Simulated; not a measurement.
Method: DFT PBE, scalar-relativistic, plane waves, PAW. All cells share a 420 eV cutoff and Γ-centred k meshes spaced about 0.3 Å⁻¹ or finer (0.25 for metals, 2π included). Collinear spin where magnetic atoms keep a moment.

Temperature and zero-point effects are left out.

Two forms of MnC6 were relaxed alike.

1. (ferromagnetic moments up to 2.9 μB)

```yaml
crystal:
  lattice:
    - [4.35846, 0.00000, 0.00000]
    - [-2.17923, 3.77454, 0.00000]
    - [0.00000, 0.00000, 7.16135]
  atoms:
    - { symbol: Mn, position: [0.33333, 0.66667, 0.25000] }
    - { symbol: Mn, position: [0.66667, 0.33333, 0.75000] }
    - { symbol: C, position: [0.66734, 0.66734, 0.00000] }
    - { symbol: C, position: [0.66734, 0.00000, 0.00000] }
    - { symbol: C, position: [0.00000, 0.66734, 0.00000] }
    - { symbol: C, position: [0.00000, 0.33266, 0.00000] }
    - { symbol: C, position: [0.33266, 0.33266, 0.00000] }
    - { symbol: C, position: [0.33266, 0.00000, 0.00000] }
    - { symbol: C, position: [0.66734, 0.00000, 0.50000] }
    - { symbol: C, position: [0.66734, 0.66734, 0.50000] }
    - { symbol: C, position: [0.00000, 0.66734, 0.50000] }
    - { symbol: C, position: [0.33266, 0.33266, 0.50000] }
    - { symbol: C, position: [0.33266, 0.00000, 0.50000] }
    - { symbol: C, position: [0.00000, 0.33266, 0.50000] }
```

2. (ferromagnetic moments up to 3.0 μB)

```yaml
crystal:
  lattice:
    - [4.34754, 0.00000, 0.00000]
    - [-2.17377, 3.76508, 0.00000]
    - [0.00000, 0.00000, 7.90610]
  atoms:
    - { symbol: Mn, position: [0.33333, 0.66667, 0.00000] }
    - { symbol: Mn, position: [0.66667, 0.33333, 0.00000] }
    - { symbol: C, position: [0.66708, 0.00000, 0.24369] }
    - { symbol: C, position: [0.66708, 0.66708, 0.24369] }
    - { symbol: C, position: [0.00000, 0.66708, 0.24369] }
    - { symbol: C, position: [0.33292, 0.00000, 0.24369] }
    - { symbol: C, position: [0.33292, 0.33292, 0.24369] }
    - { symbol: C, position: [0.00000, 0.33292, 0.24369] }
    - { symbol: C, position: [0.66708, 0.00000, 0.75631] }
    - { symbol: C, position: [0.66708, 0.66708, 0.75631] }
    - { symbol: C, position: [0.00000, 0.66708, 0.75631] }
    - { symbol: C, position: [0.33292, 0.00000, 0.75631] }
    - { symbol: C, position: [0.33292, 0.33292, 0.75631] }
    - { symbol: C, position: [0.00000, 0.33292, 0.75631] }
```

Problem. Which form is favoured at zero pressure, and by what margin per atom?

Solution. Cell 2 is lower, by 42 meV/atom. Cell 1 has space group P6_3/mmc (No. 194), 8.4 Å³/atom and no gap on its mesh; cell 2 has space group P6/mmm (No. 191), 9.2 Å³/atom and no gap. Counting C atoms around Mn (those within 1.25 times the shortest such distance or 1.15 times the sum of covalent radii, 1.27 where that leaves under three), cell 1 and cell 2 both have Mn 12. Cell 1 and cell 2 both hold C–C nets. Even the lower one lies +0.36 eV/atom against the reference forms of the elements (uncorrected), so neither is stable at this level. Both come from trial cells of a structure search.

Weakly bound directions are ill-defined at this level, which has no dispersion term (P6/mmm), and this can change margins and order among such cells. The magnetic state reached may not be the lowest. Cells relaxed within their symmetry can be saddle points. Some structure types and database cells were kept out of the candidates from the start, so a known form may be missing.

Timing: of two of the runs behind this (PBE cell relaxation; inputs of 14 atoms), the shorter needed 9.1 min of wall time and the longer 11 min, on one thread of Intel Xeon Platinum 8375C (Ice Lake). Launch command: `dft run input.yaml --threads 1 --pin off --max-ram 2560MiB --backend cpu --events-out ev --progress --plain --runs-dir out`. The hosts were shared with other jobs. The program was a development build.
